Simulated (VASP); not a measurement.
## CuO (Tenorite): how numerical settings change the zone-centre modes

How far do the zone-centre frequencies of CuO (Tenorite) depend on the numerical settings? The starting structure is a measured crystal structure from the Crystallography Open Database.

Method: Kohn-Sham DFT with plane waves and PAW; LDA+U (Cu d 7 eV), in VASP 6.6.1.

## (1) Set-up

Symmetry: C2/c, No. 15, monoclinic system. The conventional cell has a = 4.683 Å, b = 3.421 Å, c = 5.129 Å, α = 90.00°, β = 99.57°, γ = 90.00°. Nearest to Cu lie 4 O at 1.95 to 1.96 Å. Nearest to O lie 4 Cu at 1.95 to 1.96 Å. Farther neighbours and most contacts between anions are not listed.

## (2) Reference modes

The cell comes from a relaxation at this level, not shown (38.53 Å³).

INCAR

```
SYSTEM = CuO
PREC = Accurate
ENCUT = 520
EDIFF = 1E-08
NELM = 100
ISMEAR = 0
SIGMA = 0.03
LREAL = .FALSE.
ALGO = Normal
GGA = CA
NBANDS = 26
ISPIN = 2
MAGMOM = 0.6 0.6 0 0
LDAU = .TRUE.
LDAUTYPE = 2
LDAUL = 2 -1
LDAUU = 7 0
LDAUJ = 0 0
LDAUPRINT = 1
LASPH = .TRUE.
LMAXMIX = 4
LORBIT = 11
LWAVE = .FALSE.
LCHARG = .FALSE.
KPAR = 8
IBRION = 6
NFREE = 2
POTIM = 0.015
NSW = 1
ISIF = 2
```

POSCAR

```
CuO
1.0
    2.2117167512     -1.7378806317      0.0576461794
    2.2117167512      1.7378806317      0.0576461794
   -0.6819469147      0.0000000000      4.9948671171
Cu O
2 2
Direct
    0.5000000000      0.0000000000      0.5000000000
    0.0000000000      0.5000000000      0.0000000000
    0.4488058332      0.5511941668      0.7500000000
    0.5511941668      0.4488058332      0.2500000000
```

KPOINTS

```
Automatic mesh
0
Gamma
12 12 6
0 0 0
```

PAW data sets: Cu and O (LDA family, release 64).

Command:

```
> mpirun -np 8 vasp_std
```

The program printed:

```text
[banner, memory and clock lines left out]
running    8 mpi-ranks, on    1 nodes
 distrk:  each k-point on    1 cores,    8 groups
 distr:  one band on    1 cores,    1 groups

 POSCAR found type information on POSCAR CuO
 POSCAR found :  2 types and       4 ions
|                                                                             |
|           W    W    AA    RRRRR   N    N  II  N    N   GGGG   !!!           |
|           W    W   A  A   R    R  NN   N  II  NN   N  G    G  !!!           |
|           W    W  A    A  R    R  N N  N  II  N N  N  G       !!!           |
|           W WW W  AAAAAA  RRRRR   N  N N  II  N  N N  G  GGG   !            |
|           WW  WW  A    A  R   R   N   NN  II  N   NN  G    G                |
|           W    W  A    A  R    R  N    N  II  N    N   GGGG   !!!           |
|                                                                             |
|     For optimal performance we recommend to set                             |
|       NCORE = 2 up to number-of-cores-per-socket                            |
|     NCORE specifies how many cores store one orbital (NPAR=cpu/NCORE).      |
|     This setting can greatly improve the performance of VASP for DFT.       |
|     The default, NCORE=1 might be grossly inefficient on modern             |
|     multi-core architectures or massively parallel machines. Do your        |
|     Unfortunately you need to use the default for GW and RPA                |
|     calculations (for HF NCORE is supported but not extensively tested      |
|     yet).                                                                   |
|                                                                             |

 LDA part: xc-table for (Slater(with rela. corr.)+CA(PZ))
 , standard interpolation
 POSCAR, INCAR and KPOINTS ok, starting setup
 FFT: planning ... GRIDC
 FFT: planning ... GRID_SOFT
 FFT: planning ... GRID
 WAVECAR not read
 entering main loop
       N       E                     dE             d eps       ncg     rms          rms(c)
DAV:   1     0.294813700486E+03    0.29481E+03   -0.16203E+04 27484   0.217E+03
DAV:   2     0.164067175468E+02   -0.27841E+03   -0.25556E+03 25450   0.399E+02
DAV:   3    -0.207444685153E+02   -0.37151E+02   -0.35292E+02 27982   0.157E+02
DAV:   4    -0.219384400540E+02   -0.11940E+01   -0.11851E+01 31928   0.302E+01
DAV:   5    -0.219597872087E+02   -0.21347E-01   -0.21339E-01 31008   0.390E+00    0.137E+01
DAV:   6    -0.194611456860E+02    0.24986E+01   -0.16049E+01 36196   0.138E+02    0.576E+00
DAV:   7    -0.192046113245E+02    0.25653E+00   -0.42340E+00 35416   0.614E+01    0.267E+00
DAV:   8    -0.193263960973E+02   -0.12178E+00   -0.43001E-01 37538   0.920E+00    0.225E+00
DAV:   9    -0.193145416143E+02    0.11854E-01   -0.28073E-01 39472   0.282E+01    0.170E+00
DAV:  10    -0.193501593273E+02   -0.35618E-01   -0.84761E-02 37642   0.447E+00    0.102E+00
DAV:  11    -0.193451477631E+02    0.50116E-02   -0.28668E-02 40504   0.622E+00    0.116E-01
DAV:  12    -0.193462374304E+02   -0.10897E-02   -0.79640E-03 37688   0.110E+00    0.105E-01
DAV:  13    -0.193461727011E+02    0.64729E-04   -0.28915E-04 35402   0.211E-01    0.768E-02
DAV:  14    -0.193461647364E+02    0.79648E-05   -0.12751E-04 41332   0.385E-01    0.295E-02
DAV:  15    -0.193461960678E+02   -0.31331E-04   -0.57675E-05 39726   0.236E-01    0.801E-03
DAV:  16    -0.193461983965E+02   -0.23287E-05   -0.10570E-05 39422   0.434E-02    0.234E-03
DAV:  17    -0.193461986568E+02   -0.26024E-06   -0.38738E-07 41530   0.176E-02    0.124E-03
DAV:  18    -0.193461986980E+02   -0.41246E-07   -0.10805E-07 39878   0.101E-02    0.521E-04
DAV:  19    -0.193461987125E+02   -0.14494E-07   -0.16520E-08 20018   0.357E-03    0.410E-04
DAV:  20    -0.193461987165E+02   -0.40054E-08   -0.11447E-08 18422   0.246E-03
   1 F= -.19346199E+02 E0= -.19346199E+02  d E =-.157238E-11  mag=     2.0000
[... from here on, the cycles between the ionic steps are left out ...]
   2 F= -.19344761E+02 E0= -.19344761E+02  d E =-.158810E-11  mag=     2.0000
   3 F= -.19344761E+02 E0= -.19344761E+02  d E =-.160017E-11  mag=     2.0000
   4 F= -.19345108E+02 E0= -.19345108E+02  d E =-.154177E-11  mag=     2.0000
   5 F= -.19345108E+02 E0= -.19345108E+02  d E =-.154739E-11  mag=     2.0000
   6 F= -.19343848E+02 E0= -.19343848E+02  d E =-.176914E-11  mag=     2.0000
   7 F= -.19343848E+02 E0= -.19343848E+02  d E =-.177086E-11  mag=     2.0000
   8 F= -.19344962E+02 E0= -.19344962E+02  d E =-.334037E-12  mag=     2.0000
   9 F= -.19344962E+02 E0= -.19344962E+02  d E =-.339684E-12  mag=     2.0000
  10 F= -.19345303E+02 E0= -.19345303E+02  d E =-.469130E-14  mag=     2.0000
  11 F= -.19345326E+02 E0= -.19345326E+02  d E =-.362502E-11  mag=     2.0000
  12 F= -.19343825E+02 E0= -.19343825E+02  d E =-.211527E-13  mag=     2.0000
 Finite differences progress:
  Degree of freedom:   6/  6
  Displacement:        1/  2
  Total:              11/ 12
 bond charge predicted
       N       E                     dE             d eps       ncg     rms          rms(c)
DAV:   1    -0.193395620898E+02    0.42630E-02   -0.25663E+00 58294   0.860E+00    0.253E-01
DAV:   2    -0.193441041409E+02   -0.45421E-02   -0.58561E-02 68702   0.374E+00    0.150E-01
DAV:   3    -0.193438961616E+02    0.20798E-03   -0.16071E-03 69796   0.124E+00    0.664E-02
DAV:   4    -0.193438242795E+02    0.71882E-04   -0.34806E-04 66082   0.227E-01    0.264E-02
DAV:   5    -0.193438244964E+02   -0.21697E-06   -0.71597E-05 71590   0.386E-01    0.126E-02
DAV:   6    -0.193438253066E+02   -0.81013E-06   -0.70615E-06 69306   0.665E-02    0.760E-03
DAV:   7    -0.193438250892E+02    0.21739E-06   -0.93759E-07 71960   0.848E-02    0.450E-03
DAV:   8    -0.193438250625E+02    0.26685E-07   -0.78743E-07 69984   0.450E-02    0.124E-03
DAV:   9    -0.193438250900E+02   -0.27516E-07   -0.11290E-07 71602   0.843E-03    0.585E-04
DAV:  10    -0.193438251055E+02   -0.15494E-07   -0.92554E-09 28096   0.289E-03    0.353E-04
DAV:  11    -0.193438251124E+02   -0.69044E-08   -0.49408E-09 25792   0.240E-03
  13 F= -.19343825E+02 E0= -.19343825E+02  d E =-.218104E-13  mag=     2.0000
 Finite differences progress:
  Degree of freedom:   6/  6
  Displacement:        2/  2
  Total:              12/ 12
```

Run time: 11 min. Hardware: 8 MPI ranks of Intel Xeon 6975P-C (Granite Rapids), shared host; peak memory 8.8 GiB; 85 min of CPU time.

The logs omit lines about the potential files and the build; timing stands in the text.

(Part 1 of 3 ends here.)

[Lines on the potential files, build, host, timing and source positions are cut from VASP's logs without a mark.]

[Logs are printed without paths, hosts, clocks, repeated set-up lines and the standing remarks that a program may print on its own settings, such as how far it seeks lower states.]

[Hosts, paths, dates, database ids (printed as entryN), source tags and the programs' standing remarks are cut or masked in the printed files.]
